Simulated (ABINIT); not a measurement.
# InAgI2 (P-3m1) in ABINIT: single point with LDA

Aim: the single point of InAgI2 with LDA.

All numbers are computed with ABINIT 10.8.3 (patched build); they aren't measurements. Logs are shortened: lines on timing, memory, paths and dates and some standing lists are left out, and cuts for length are marked. The log counts tension as positive stress, the text compression.

### 1 The crystal as given

The structure is trigonal, space group P-3m1 (No. 164). Conventional cell: a = 4.786 Å, b = 4.786 Å, c = 6.070 Å, α = 90.00°, β = 90.00°, γ = 120.00°. Around In (site symmetry -3m) lie 2 Ag at 3.04 Å and 6 I at 3.21 Å. Around Ag (site symmetry -3m) lie 2 In at 3.04 Å and 6 I at 3.09 Å. I (site symmetry 3m) has 3 Ag at 3.09 Å and 3 In at 3.21 Å as nearest neighbours.

The cell was built by a generator and needn't be a form met in nature.

### 2 Single point, LDA

Contents of run.abi:

```
# Pseudopotentials
pp_dirpath "./"
pseudos "In.hgh, Ag.hgh, I.hgh"

# Structure
acell 4.78577906 4.7857790662 6.07017669 Angstrom
rprim
     1.0000000000     0.0000000000     0.0000000000
    -0.4999999994     0.8660254042     0.0000000000
     0.0000000000     0.0000000000     1.0000000000
ntypat 3
znucl 49 47 53
natom 4
typat 1 2 3 3
xred
     0.0000000000     0.0000000000     0.0000000000
     0.0000000000     0.0000000000     0.5000000000
     0.3333333300     0.6666666700     0.2703000000
     0.6666666700     0.3333333300     0.7297000000

# Plane-wave basis
ecut 190.479704 eV

# k points
kptopt 1
ngkpt 5 5 4
nshiftk 1
shiftk 0.0 0.0 0.0

# Exchange and correlation
ixc 7

# Bands and occupations
nband 13
occopt 3
tsmear 0.05 eV

# SCF cycle
nstep 100
tolvrs 1.0e-10

# Output
iomode 3
prtwf 0
prtden 0
prteig 0
prtebands 0
prtvol 2
```

Potentials or basis: HGH LDA.

Run with:

```console
> abinit run.abi > log 2>&1
```

run.abo:

```text
.Version 10.8.3 of ABINIT
 Symmetries : space group P-3 m 1 (#164); Bravais hP (primitive hexag.)
================================================================================
 Values of the parameters that define the memory need of the present run
     intxc =       0    ionmov =       0      iscf =       7    lmnmax =       6
     lnmax =       6     mgfft =      30  mpssoang =       3    mqgrid =    3001
     natom =       4  nloc_mem =       1    nspden =       1   nspinor =       1
    nsppol =       1      nsym =      12    n1xccc =       0    ntypat =       3
    occopt =       3   xclevel =       1
       mpw =         734          nfft =       17280          nkpt =          17
================================================================================
================================================================================

--------------------------------------------------------------------------------
------------- Echo of variables that govern the present computation ------------
--------------------------------------------------------------------------------
 -outvars: echo values of preprocessed input variables --------
            acell      9.0438117225E+00  9.0438117342E+00  1.1470971480E+01 Bohr
              amu      1.14820000E+02  1.07868200E+02  1.26904470E+02
             ecut      7.00000001E+00 Hartree
              ixc           7
         kptrlatt        5    0    0      0    5    0      0    0    4
          kptrlen      4.52190586E+01
            natom           4
            nband          13
            ngfft          24      24      30
             nkpt          17
            nstep         100
             nsym          12
           ntypat           3
           occopt           3
           prtden           0
        prtebands           0
           prteig           0
           prtvol           2
            prtwf           0
            rprim      1.0000000000E+00  0.0000000000E+00  0.0000000000E+00
                      -4.9999999940E-01  8.6602540420E-01  0.0000000000E+00
                       0.0000000000E+00  0.0000000000E+00  1.0000000000E+00
          spgroup         164
           tolvrs      1.00000000E-10
           tsmear      1.83746611E-03 Hartree
            typat      1  2  3  3
           xangst      0.0000000000E+00  0.0000000000E+00  0.0000000000E+00
                       0.0000000000E+00  0.0000000000E+00  3.0350883450E+00
                      -1.5235447674E-10  2.7630708335E+00  1.6407687593E+00
                       2.3928895299E+00  1.3815354167E+00  4.4294079307E+00
            xcart      0.0000000000E+00  0.0000000000E+00  0.0000000000E+00
                       0.0000000000E+00  0.0000000000E+00  5.7354857400E+00
                      -2.8790823510E-10  5.2214471418E+00  3.1006035910E+00
                       4.5219058611E+00  2.6107235709E+00  8.3703678889E+00
             xred      0.0000000000E+00  0.0000000000E+00  0.0000000000E+00
                       0.0000000000E+00  0.0000000000E+00  5.0000000000E-01
                       3.3333333333E-01  6.6666666667E-01  2.7030000000E-01
                       6.6666666667E-01  3.3333333333E-01  7.2970000000E-01
            znucl       49.00000   47.00000   53.00000

================================================================================

 chkinp: Checking input parameters for consistency.

================================================================================
== DATASET  1 ==================================================================

--- !DatasetInfo
iteration_state: {dtset: 1, }
dimensions: {natom: 4, nkpt: 17, mband: 13, nsppol: 1, nspinor: 1, nspden: 1, mpw: 734, }
cutoff_energies: {ecut:   7.0, pawecutdg:  -1.0, }
electrons: {nelect:   1.80000000E+01, charge:   0.00000000E+00, occopt:   3.00000000E+00, tsmear:   1.83746611E-03, }
meta: {optdriver: 0, ionmov: 0, optcell: 0, iscf: 7, paral_kgb: 0, }
...

 Exchange-correlation functional for the present dataset will be:
  LDA: Perdew-Wang 92 LSD fit to Ceperley-Alder data - ixc=7
  J.P.Perdew and Y.Wang, PRB 45, 13244 (1992)

 Real(R)+Recip(G) space primitive vectors, cartesian coordinates (Bohr,Bohr^-1):
 R(1)=  9.0438117  0.0000000  0.0000000  G(1)=  0.1105728  0.0638393  0.0000000
 R(2)= -4.5219059  7.8321707  0.0000000  G(2)=  0.0000000  0.1276785  0.0000000
 R(3)=  0.0000000  0.0000000 11.4709715  G(3)=  0.0000000  0.0000000  0.0871766
 Unit cell volume ucvol=  8.1251962E+02 bohr^3
 Angles (23,13,12)=  9.00000000E+01  9.00000000E+01  1.20000000E+02 degrees

[... 153 lines left out ...]
  1.90E-15 2.21E-15 4.01E-15 1.58E-14 5.97E-15 1.43E-15 1.97E-15 1.83E-15
  4.37E-15 2.02E-14 4.31E-15 2.97E-14 1.10E-09
 reduced coordinates (array xred) for    4 atoms
       0.000000000000      0.000000000000      0.000000000000
       0.000000000000      0.000000000000      0.500000000000
       0.333333333333      0.666666666667      0.270300000000
       0.666666666667      0.333333333333      0.729700000000
 rms dE/dt=  1.6952E-01; max dE/dt=  4.1524E-01; dE/dt below (all hartree)
    1       0.000000000000      0.000000000000      0.000000000000
    2       0.000000000000      0.000000000000      0.000000000000
    3      -0.000000000000      0.000000000000     -0.415238763368
    4       0.000000000000     -0.000000000000      0.415238763368

 cartesian coordinates (angstrom) at end:
    1      0.00000000000000     0.00000000000000     0.00000000000000
    2      0.00000000000000     0.00000000000000     3.03508834500000
    3     -0.00000000015235     2.76307083347850     1.64076875930700
    4      2.39288952992382     1.38153541673925     4.42940793069300

 cartesian forces (hartree/bohr) at end:
    1     -0.00000000000000    -0.00000000000000    -0.00000000000000
    2     -0.00000000000000    -0.00000000000000    -0.00000000000000
    3      0.00000000000000     0.00000000000000     0.03619909299691
    4     -0.00000000000000     0.00000000000000    -0.03619909299691
 frms,max,avg= 1.4778218E-02 3.6199093E-02   0.000E+00  0.000E+00  0.000E+00 h/b

 cartesian forces (eV/Angstrom) at end:
    1     -0.00000000000000    -0.00000000000000    -0.00000000000000
    2     -0.00000000000000    -0.00000000000000    -0.00000000000000
    3      0.00000000000000     0.00000000000000     1.86143220393112
    4     -0.00000000000000     0.00000000000000    -1.86143220393112
 frms,max,avg= 7.5992652E-01 1.8614322E+00   0.000E+00  0.000E+00  0.000E+00 e/A
 length scales=  9.043811722504  9.043811734221 11.470971479969 bohr
              =  4.785779060000  4.785779066200  6.070176690000 angstroms
 Fermi (or HOMO) energy (hartree) =   0.00139   Average Vxc (hartree)=  -0.29601
 Eigenvalues (hartree) for nkpt=  17  k points:
 kpt#   1, nband= 13, wtk=  0.01000, kpt=  0.0000  0.0000  0.0000 (reduced coord)
  -0.51150   -0.48066   -0.20004   -0.10423   -0.10308   -0.10308   -0.09824   -0.09824
  -0.04933    0.01275    0.11085    0.11085    0.15219
      occupation numbers for kpt#   1
   2.00000    2.00000    2.00000    2.00000    2.00000    2.00000    2.00000    2.00000
   2.00000    0.00413    0.00000    0.00000    0.00000
 kpt#   2, nband= 13, wtk=  0.06000, kpt=  0.2000  0.0000  0.0000 (reduced coord)
  -0.50743   -0.47813   -0.20053   -0.16464   -0.12908   -0.12624   -0.07971   -0.05759
  -0.02982    0.04333    0.08124    0.11032    0.12098
      occupation numbers for kpt#   2
   2.00000    2.00000    2.00000    2.00000    2.00000    2.00000    2.00000    2.00000
   2.00000    0.00000    0.00000    0.00000    0.00000
 kpt#   3, nband= 13, wtk=  0.06000, kpt=  0.4000  0.0000  0.0000 (reduced coord)
  -0.49796   -0.47820   -0.22956   -0.15364   -0.14883   -0.14772   -0.09475   -0.07377
  -0.01516    0.05007    0.05948    0.11564    0.15702
      occupation numbers for kpt#   3
   2.00000    2.00000    2.00000    2.00000    2.00000    2.00000    2.00000    2.00000
[... 70 lines left out ...]
      occupation numbers for kpt#  15
   2.00000    2.00000    2.00000    2.00000    2.00000    2.00000    2.00000    2.00000
   1.99999    0.00000    0.00000    0.00000    0.00000
 kpt#  16, nband= 13, wtk=  0.06000, kpt=  0.2000  0.2000  0.5000 (reduced coord)
  -0.49230   -0.48663   -0.22087   -0.18454   -0.14251   -0.14155   -0.07756   -0.07615
  -0.01645    0.04418    0.12623    0.13266    0.16012
      occupation numbers for kpt#  16
   2.00000    2.00000    2.00000    2.00000    2.00000    2.00000    2.00000    2.00000
   1.99988    0.00000    0.00000    0.00000    0.00000
 kpt#  17, nband= 13, wtk=  0.06000, kpt=  0.4000  0.2000  0.5000 (reduced coord)
  -0.48904   -0.48431   -0.22910   -0.19697   -0.16090   -0.16068   -0.06782   -0.06610
  -0.00149    0.06414    0.11827    0.12240    0.17153
      occupation numbers for kpt#  17
   2.00000    2.00000    2.00000    2.00000    2.00000    2.00000    2.00000    2.00000
   1.65533    0.00000    0.00000    0.00000    0.00000
 Total charge density [el/Bohr^3]
)     Maximum=    1.0288E-01  at reduced coord.    0.6667    0.3333    0.8667
)Next maximum=    1.0288E-01  at reduced coord.    0.3333    0.6667    0.1333
)     Minimum=    3.6614E-05  at reduced coord.    0.0000    0.0000    0.0000
)Next minimum=    3.8973E-05  at reduced coord.    0.3333    0.6667    0.2667
   Integrated=    1.8000E+01

--- !EnergyTerms
iteration_state     : {dtset: 1, }
comment             : Components of total free energy in Hartree
kinetic             :  7.34791310149654E+00
hartree             :  2.57146561188920E+00
xc                  : -5.34364468475154E+00
Ewald energy        : -2.35518126813466E+01
psp_core            :  2.62135243749296E+00
local_psp           : -8.59795517533704E+00
non_local_psp       : -5.87400733140906E-01
internal            : -2.55400821236974E+01
'-kT*entropy'       : -1.26129349457021E-04
total_energy        : -2.55402082530469E+01
total_energy_eV     : -6.94984471576450E+02
band_energy         : -3.66593551447717E+00
...

 Cartesian components of stress tensor (hartree/bohr^3)
  sigma(1 1)=  7.81090946E-04  sigma(3 2)=  0.00000000E+00
  sigma(2 2)=  7.81090932E-04  sigma(3 1)=  0.00000000E+00
  sigma(3 3)=  6.80527069E-04  sigma(2 1)=  2.20959879E-13

-Cartesian components of stress tensor (GPa)         [Pressure= -2.1994E+01 GPa]
- sigma(1 1)=  2.29804890E+01  sigma(3 2)=  0.00000000E+00
- sigma(2 2)=  2.29804886E+01  sigma(3 1)=  0.00000000E+00
- sigma(3 3)=  2.00217976E+01  sigma(2 1)=  6.50086409E-09

== END DATASET(S) ==============================================================
================================================================================

 -outvars: echo values of variables after computation  --------
            acell      9.0438117225E+00  9.0438117342E+00  1.1470971480E+01 Bohr
           etotal     -2.5540208253E+01
            fcart     -0.0000000000E+00 -4.4005500034E-27 -0.0000000000E+00
                      -0.0000000000E+00 -4.4005500034E-27 -0.0000000000E+00
                       7.6219762007E-27  4.2027366873E-37  3.6199092997E-02
                      -7.6219762007E-27  8.8011000064E-27 -3.6199092997E-02
            rprim      1.0000000000E+00  0.0000000000E+00  0.0000000000E+00
                      -4.9999999940E-01  8.6602540420E-01  0.0000000000E+00
                       0.0000000000E+00  0.0000000000E+00  1.0000000000E+00
           strten      7.8109094577E-04  7.8109093154E-04  6.8052706935E-04
                       0.0000000000E+00  0.0000000000E+00  2.2095987925E-13
           xangst      0.0000000000E+00  0.0000000000E+00  0.0000000000E+00
                       0.0000000000E+00  0.0000000000E+00  3.0350883450E+00
                      -1.5235447674E-10  2.7630708335E+00  1.6407687593E+00
                       2.3928895299E+00  1.3815354167E+00  4.4294079307E+00
             xred      0.0000000000E+00  0.0000000000E+00  0.0000000000E+00
                       0.0000000000E+00  0.0000000000E+00  5.0000000000E-01
                       3.3333333333E-01  6.6666666667E-01  2.7030000000E-01
                       6.6666666667E-01  3.3333333333E-01  7.2970000000E-01
 Calculation completed.
```

Wall time 4 s (1 thread of Arm Neoverse V2, shared host); peak memory 0.06 GiB.

What came out:

* Free energy: -694.9845 eV
* Largest force: 1.861 eV/Å
* Band gap on the k mesh: none (metal or under the smearing width)
* Valence electrons inside the program's atomic spheres: In 0.66; Ag 0.16; I 2.70

Forces in eV/Å, atoms in the order of the input:
```
In   0.000  0.000  0.000
Ag   0.000  0.000  0.000
I    0.000  0.000  1.861
I    0.000  0.000 -1.861
```

Caveat: the cutoff is too short for stress, so the log's stress isn't used; HGH potentials are hard and often keep d shells in the core, so these values are rough; forces of over 1 eV/Å show positions far from the minimum, so gaps and moduli don't describe the material at rest.
